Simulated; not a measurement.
Co, bcc: geometry optimisation

Theory: DFT, BLYP, plane waves (420 eV) with PAW, scalar-relativistic. The PAW files were generated under PBE, with cores re-solved for the functional.

k-point mesh 16×16×16, Fermi-Dirac smearing 0.05 eV, starting moments 1.70 μB. Cell and atoms relax.

Starting structure:

```
Co
1.0
    -1.40414    1.40414    1.40414
     1.40414   -1.40414    1.40414
     1.40414    1.40414   -1.40414
Co
1
Direct
  0.00000 0.00000 0.00000
```

What cell does the relaxation end in?

Im-3m (spin ignored) with a = 2.854 Å; 11.62 Å³ per atom against 11.07 at the start (4.9 %).

How much energy does the relaxation gain?

14.8 meV per atom.

Path of the relaxation (the plane waves are chosen anew near the end, which can shift the energy a little):

```tsv
step	E − E(final) (meV/atom)	V (Å³/atom)	P (GPa)	max force (eV/Å)
0	14.83	11.074	9.12	0.000
1	3.97	11.347	4.16	0.000
2	1.02	11.586	0.28	0.000
3	1.03	11.604	0.01	0.000
4	0.01	11.604	0.23	0.000
5	0.02	11.619	0.01	0.000
6	0.00	11.619	0.01	0.000
```

Which magnetic state does it end in?

ferromagnetic, net 1.76 μB per atom; moments 1.83 μB.

Time and hardware: the BLYP relaxation behind this took 14 s of wall time on 2 threads (processor not recorded). The program was a development build.
